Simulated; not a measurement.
EuCo2As2 in the ThCr2Si2-type structure

Computed with an electronic-structure code (plane waves, PAW, 420 eV cutoff): PBE+U (U_eff = 6 eV on Eu 4f), scalar-relativistic, collinear spin, Γ-centred 10×10×10 mesh, 0.05 eV Gaussian smearing; PAW files: the program's generated set soft_2.

```xyz
5
Lattice="-1.9831 1.9831 5.6844 1.9831 -1.9831 5.6844 1.9831 1.9831 -5.6844" Properties=species:S:1:pos:R:3 pbc="T T T"
Eu    0.0000    0.0000    0.0000
Co    0.0000    1.9831    2.8422
Co    1.9831    0.0000    2.8422
As    0.0000    0.0000    4.0564
As    0.0000    0.0000    7.3125
```

The compound is reported in the structure type of the start.

Magnetic state: ferromagnetic, site spin moments Eu 6.94; Co 0.56 μB.

Path: Γ–X–P–N–Γ–M–S | S0–Γ | X–R | G–M, with Γ = (0.000, 0.000, 0.000), X = (0.000, 0.000, 0.500), P = (0.250, 0.250, 0.250), N = (0.000, 0.500, 0.000), M = (0.500, 0.500, -0.500), S = (0.280, 0.720, -0.280), S0 = (-0.280, 0.280, 0.280), R = (-0.061, 0.061, 0.500), G = (0.500, 0.500, -0.061) in reciprocal vectors of the calculation's cell.

Task: Is it a metal or an insulator, and if it has a gap, where are the band edges on this path?

Result: A metal: bands cross the Fermi level.

Bands as a text map, energy in eV from the Fermi level (dashes), each leg drawn with the same width, + spin up, o spin down, # both:
```
  3.71 |o oo#o#ooo  ++++++o+   ##+  oo       +#+##+++ #++o oooooooo   oo +   
  3.43 |+o + +    ++     + o#o#o+ +#++o      o+#####oo#  o#+          +   #  
  3.14 | +#+++++++        +  #++o oo  +oooo o + +    #   +o ++++++++++  o  o 
  2.86 |o++                ++ ++ o++oo +   o + + ++++  oo  o          +# o+ o
  2.57 |+o+#                 +  +#  + o +++++       o++o+ ++            ooo++
  2.29 | +                      o o  ##oooooooo##ooo oo+o              ++#+oo
  2.00 |#                      o++ o#++++++++##oo#oo#++  o##            ++o++
  1.71 | o  #                oo+ o#+    o   o##oo#++#   #++             o+ o 
  1.43 | +                  o+#oo +     #ooo   +++  +o o                + + o
  1.14 |  o                o# ++++    oo o   ++ +     o +              o o+  
  0.86 |oo o             ooo##ooo  ooo   ++++    oooo# #  oo          o+ + ++
  0.57 |  #oo#oooooooooooo#+o o  oo     ++o  ooo#o    + oo  ooooooooooooooo  
  0.29 |oo #             #+#+++#oo ooo##oo#oooo+ +###+  oooo          +o##ooo
  0.00 |+++-#+----------#+#++-+-+-++++-----+##+#+++++oo#-+++---------+-#oo+++
 -0.29 |   ++##++++++++++#+    ++++    ooooo##++oo   +  +   ++++++++++##+++oo
 -0.57 |o## ++o++++++++##+       oo#oooo##### oo++ooo ++o##o+++######o#+ oo##
 -0.86 |##oooo#ooooooooo#oooooooooo######++++#ooo +++oooo###ooooooooo#ooooo++
 -1.14 |++##########+++#####oo#####+++###++++##+ooooo####+++###############++
 -1.43 |++++###++++++  +###+###+++++++++ oooo +###ooo#+++++++++++++++####+ oo
 -1.71 |    ++oooooooooo####++##+       +++ +++++###++#     oooooooooooo++++ 
 -2.00 |++#########+++++++++++++##+++++++++++++##++++++##+++##############+++
 -2.29 |##+++++######+++++++++++++#############++++++++++#########+++#++++###
 -2.57 |    o#++++++ oooo#o    +                ++    +     ++++++++++o+     
 -2.86 | o##++      +++++++oooo +++   ooooooo +#ooooooo++             +o#+ oo
 -3.14 |##+##ooooooooo  ooo+####o#####++++++##oo#+#####o####ooooooooo  + o##+
 -3.43 |o#o##+##############oo#####ooooooooo#####oooo#####oo##########oo###oo
 -3.71 |+##+ oo++  ooooo####+++####++++####+#++######+++##+++++++++++++++#+#+
 -4.00 | +# o++####+++++++++   ++o+     +++++#o++++++o oo+  ##########   ##++
        Γ      X      P      N      Γ      M      SS       ΓX      RG       M
```

Cost: 72 s on 4 threads of Arm Neoverse V2, on a shared host, peak memory 2.6 GiB.

Open d and f shells can converge to several self-consistent states; this is the one that the run reached. These numbers lack spin–orbit coupling. Site moments are of spin, integrated over atomic spheres.
